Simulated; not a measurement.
**Two states of Ca5V2N6**

```
CELL_PARAMETERS angstrom
6.83842 0.05694 -0.06263
0.04293 5.10797 0.07571
1.25800 0.10957 6.63109
ATOMIC_POSITIONS crystal
V 0.80182 0.24364 0.30331
V 0.19852 0.74418 0.68559
Ca 0.39985 0.25264 0.88166
Ca 0.61151 0.77010 0.10782
Ca 0.90243 0.25958 0.83110
Ca 0.09110 0.73798 0.16332
Ca 0.33049 0.23437 0.40142
N 0.61430 0.26598 0.13442
N 0.37997 0.76472 0.85940
N 0.31738 0.73191 0.42028
N 0.68508 0.24722 0.57346
N 0.93090 0.74595 0.81154
N 0.05125 0.24932 0.19830
```

Method: r2SCAN, with U_eff = 5.21 eV on V d (all-electron-ortho-atomic projectors); PAW, plane waves to 500 eV, 3×4×3 (shifted by 0.5, 0, 0 steps) mesh, fermi-dirac occupations (width 0.1 eV), atoms fixed. The cell carries a charge of -1 e on a uniform background.

State A: V1 up, N11 down (collinear spin). State B: V1 up (collinear spin).

Problem. Which state is lower, and how do they differ?

Solution. State A is lower by 22.0 meV an atom at zero smearing.

```
state  free energy (meV/atom)  largest moment in a small sphere (μB)  net moment (μB/cell)  gap on mesh (eV)  pressure (GPa)  largest force (eV/Å)
    A                     0.0                                   1.09                  1.00              1.08             n/a                  3.89
    B                    22.0                                   0.41                  1.00              0.98             n/a                  4.87
```

Origin: a cell with a point defect, so it need not be a known compound. Caveats: an odd or shifted mesh can miss the band edges, so this level's true gap may be smaller; atoms or cell far from equilibrium; charged cell with a uniform background.

Cost: of two timed runs behind this (inputs of 13 atoms), the shorter needed 3.1 min of wall time and the longer 4.9 min, on 2 threads of Arm Neoverse V2. Launch command: `dft run input.yaml --threads 2 --pin off --max-ram 5120MiB --backend cpu --events-out ev --progress --plain --runs-dir out`. The hosts were shared with other jobs. The program was a development build.
